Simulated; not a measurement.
# K2S: a single-point run

Aim: a sound single-point run of K2S. The structure is shown as the input types it.

Computed with an electronic-structure code (density functional or hybrid calculation with the settings of its input, plane waves (as first typed), unless a step's input says otherwise).

3 further runs of the same task are left out: 1 for a known fault of the program, 2 that didn't finish.

**1. The structure to begin with**

Symmetry: Fm-3m, No. 225, cubic system. The conventional cell has a = 7.406 Å, b = 7.406 Å, c = 7.406 Å, α = 90.00°, β = 90.00°, γ = 90.00°. S (site symmetry m-3m) has 8 K at 3.21 Å as nearest neighbours. K (site symmetry -43m) has 4 S at 3.21 Å as nearest neighbours.

As a file:

```
CELL_PARAMETERS angstrom
0.00000 3.70276 3.70276
3.70276 0.00000 3.70276
3.70276 3.70276 0.00000
ATOMIC_POSITIONS crystal
S 0.00000 0.00000 0.00000
K 0.25000 0.25000 0.25000
K 0.75000 0.75000 0.75000
```

**2. Running it**

input.yaml reads:

```yaml
crystal:
  lattice:
    - [0.0, 3.7027568507, 3.7027568507]
    - [3.7027568507, 0.0, 3.7027568507]
    - [3.7027568507, 3.7027568507, 0.0]
  atoms:
    - { symbol: S, position: [0.0, 0.0, 0.0] }
    - { symbol: K, position: [0.25, 0.25, 0.25] }
    - { symbol: K, position: [0.75, 0.75, 0.75] }
kpoints:
  mp_grid: { grid: [2, 4, 6] }
hamiltonian:
  xc: pbe
scf:
  occupations: { method: fixed }
  n_extra_bands: 4
output:
  forces: true
  stress: true
  eigenvalues: true
```

Run with:

```console
> dft run input.yaml --threads 4 --pin off --max-ram 3686MiB --backend cpu --events-out ev --progress --plain --runs-dir out
```

Q: Will this input give a usable result? If not, why, and what should change?

The program finished normally, with warnings (symmetry narrowed by mesh). Its log warns: «crystal.symmetry: narrowed to the stabiliser of the k-point mesh — unitary ops 48 → 4; excluded 44 operations that carry a point of the 2×4×6 mesh (shift [0, 0 ...»

Look at the input: kpoints.mp_grid.grid is [2, 4, 6]. The mesh doesn't respect the lattice's symmetry: fewer operations survive, and spurious anisotropy appears.

Run again and compare: set kpoints.mp_grid.grid to [4, 4, 4].

Of two timed runs behind this (inputs of 3 atoms), the shorter took 2.8 s of wall time and the longer 2.9 s, on 4 threads (processor not recorded). Of these: PBE single point, 2.8 s. The program was a development build.
